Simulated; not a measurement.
Input

```yaml
crystal:
  lattice:
    - [-2.9710017927, 2.603979378, 1.3659675611]
    - [2.603979378, -2.9710017927, 1.3659675611]
    - [2.922948092, 2.922948092, -2.0381697858]
  atoms:
    - { symbol: As, position: [0.0208380531, 0.9791619469, 0.0] }
    - { symbol: As, position: [0.7291619469, 0.2708380531, 0.5] }
hamiltonian:
  xc: lda
  pseudopotentials:
    kind: paw_fr
    paw:
      As: "pseudopotentials/As.paw"
basis:
  ecutwfc: 420
  fft_grid_basis: typed
kpoints:
  mp_grid: { grid: [15, 15, 9], shift: [0, 0, 0] }
magnetization:
  noncollinear: true
  spin_orbit: true
scf:
  occupations: { method: fermi_dirac, width: 0.1 }
```

Terminal output

```
Warning: the record states the generating functional pbe (its physics header spells it `PBE`), which answers neither for hamiltonian.xc's functional nor for the lda family's — results may be inconsistent (PPs are generated against a specific XC)
Engine: dft, aarch64-unknown-linux-gnu
Pseudopotentials: kind: paw_fr
Pseudopotential: As, paw_fr, valence charge 15, recommended cutoff 420 eV (normal) 
Functional definition: SPW92
  exchange = slater_x
  correlation = pw_c
non-collinear run that drives no moment, with spin-orbit: no starting moment large enough to seed its density (crystal.atoms[].spin), no starting occupations that ask for one, no magnetisation constraint and no magnetic field, so the semilocal B_xc is pinned to zero
Crystal: 2 atoms, lattice volume = 40.348 Å³
Basis set: ecut = 420 eV, 797 PW (Γ)
Bands: 38, of which v1, the nominal top of the filled ones, is band 30 counted from 1 (29 counted from 0)
Symmetry: 4 space group operations + 4 with time reversal
Magnetic group: BNS 15.86 (UNI 93), of the structure as read, at distance tolerance 3.4e-5 Å
k-points: 544 of 2025
Projection manifold: j_resolved (fully-relativistic pseudo-atomic orbitals)
Non-local potential: As, projectors of the file, l = 0: 2, l = 1: 4, l = 2: 6, l = 3: 2
PAW form: soft (Blöchl's): semilocal exchange-correlation on the pseudo side does not see the compensation charge
PAW frozen core: As, regenerated for the run's functional, and the local potential with it (the file was generated under x = pbe(κ = 0.804, μ = 0.2195149727645171), c = pbe(β = 0.06672455060314922))
PAW one-centre angular grid: As, 590 points (default); XC on 64 Gauss nodes
Initial density: superposition of atomic densities (chi_scale 0.1, normalization cell)
Initial wavefunctions: pseudopotential atomic-orbital guess
Functional: x = slater, c = lda
SCF iter   1: F=—  HF=-9547.386557 eV  |F-HF|=—  |Δ(HF+E_count)|=         —  Δρ=2.14e-2  dr2=1.21e-1  dr2_m=0.00e0 (ungated)  ethr=3.10e-3  |M|=0.00e0 ∫|m|=0.00e0 μB  |m|>n=0.0e0 m-floor=0.0e0 τ_xc=0.0e0  β_m=0.30  ⟨swp⟩=7.2  Hψ=47466  notcnv=0  defer=138
spin=Noncollinear: Kerker preconditioning applied to the charge; magnetization (m_x, m_y, m_z) channels mix plain (no charge-response kernel on spin).
SCF iter   2: F=—  HF=-9547.377668 eV  |F-HF|=—  |Δ(HF+E_count)|=   8.89e-3  Δρ=1.66e-2  dr2=7.60e-2  dr2_m=0.00e0 (ungated)  ethr=4.02e-4  |M|=0.00e0 ∫|m|=0.00e0 μB  |m|>n=0.0e0 m-floor=0.0e0 τ_xc=0.0e0  β_m=0.62  ⟨swp⟩=1.1  Hψ=12553  notcnv=0  defer=306
SCF iter   3: F=—  HF=-9547.362901 eV  |F-HF|=—  |Δ(HF+E_count)|=   1.48e-2  Δρ=1.92e-3  dr2=2.15e-3  dr2_m=0.00e0 (ungated)  ethr=2.53e-4  |M|=0.00e0 ∫|m|=0.00e0 μB  |m|>n=0.0e0 m-floor=0.0e0 τ_xc=0.0e0  β_m=0.65  ⟨swp⟩=2.4  Hψ=13061  notcnv=0  defer=306
SCF iter   4: F=—  HF=-9547.362273 eV  |F-HF|=—  |Δ(HF+E_count)|=   6.28e-4  Δρ=1.04e-3  dr2=5.24e-4  dr2_m=0.00e0 (ungated)  ethr=7.16e-6  |M|=0.00e0 ∫|m|=0.00e0 μB  |m|>n=0.0e0 m-floor=0.0e0 τ_xc=0.0e0  β_m=0.73  ⟨swp⟩=2.0  Hψ=18072  notcnv=0  defer=306
SCF iter   5: F=—  HF=-9547.362216 eV  |F-HF|=—  |Δ(HF+E_count)|=   5.74e-5  Δρ=3.80e-4  dr2=6.85e-5  dr2_m=0.00e0 (ungated)  ethr=1.75e-6  |M|=0.00e0 ∫|m|=0.00e0 μB  |m|>n=0.0e0 m-floor=0.0e0 τ_xc=0.0e0  β_m=0.86  ⟨swp⟩=2.0  Hψ=11775  notcnv=0  defer=306
SCF iter   6: F=—  HF=-9547.362210 eV  |F-HF|=—  |Δ(HF+E_count)|=   5.68e-6  Δρ=6.45e-5  dr2=1.37e-6  dr2_m=0.00e0 (ungated)  ethr=2.28e-7  |M|=0.00e0 ∫|m|=0.00e0 μB  |m|>n=0.0e0 m-floor=0.0e0 τ_xc=0.0e0  β_m=0.93  ⟨swp⟩=3.0  Hψ=18243  notcnv=0  defer=308
SCF iter   7: F=-9547.362210 eV  HF=-9547.362210 eV  |F-HF|=1.00e-8  |Δ(HF+E_count)|=   2.70e-8  Δρ=1.21e-5  dr2=3.53e-8  dr2_m=0.00e0 (ungated)  ethr=3.33e-10  |M|=0.00e0 ∫|m|=0.00e0 μB  |m|>n=0.0e0 m-floor=0.0e0 τ_xc=0.0e0  ⟨swp⟩=1.0  Hψ=30638  notcnv=0
SCF 1 converged in 7 iterations: F = -9547.362210 eV  dr2 = 3.53e-8
SCF converged after 7 iterations
Magnetization: |M| = 0.0000 μB,  M = (+0.0000, +0.0000, +0.0000) μB
Absolute magnetization: 0.0000 μB (∫|m|)
  site 0: m = (+0.0000, +0.0000, +0.0000) μB, |m| = 0.0000 μB  (R = 1.02 Å)
  site 1: m = (+0.0000, +0.0000, +0.0000) μB, |m| = 0.0000 μB  (R = 1.02 Å)
Free energy (F): -9547.362210 eV
Harris-Foulkes:  -9547.362210 eV  (|F-HF|=1.00e-8)
Internal energy: -9547.338991 eV  (E = F + TS)
E sigma→0 (E₀):  -9547.350601 eV
Entropy (-TS):   -0.023219 eV (-11.609 meV/atom)
Fermi energy:    11.093789 eV
--- Per-component energies (eV) ---
  E_band       = -449.781061
  E_kinetic    = 207.258125
  E_local      = -3192.306404  (includes V_loc(G=0)·N_el)
  E_nonlocal   = -1330.307286
  E_hartree    = 1785.135575
  E_xc         = -158.732316
  E_vxc        = -160.064344  (∫ρ·V_xc dr)
  E_paw        = -3506.821330  (= ΣΔE_a)
  E_vpaw       = 455.368147  (= ΣTr[D̂ρ^β])
  E_aug_tail   = 0.000017  (compensation charges beyond the density's cutoff)
  E_ewald      = -3355.728347
  E_core_change = 4.162974  (= ΣΔE_core)
  E_smearing   = -0.023219  (= −TS)
  E_closure    = -0.000000  (closes the sum)
  Σ components = -9547.362210   (vs F -9547.362210, Δ=0.00e0)
```

Cost: the run behind this (2 atoms in its input) took 49 s of wall time on 2 threads of Arm Neoverse V1. The host was shared, and the program was a development build.
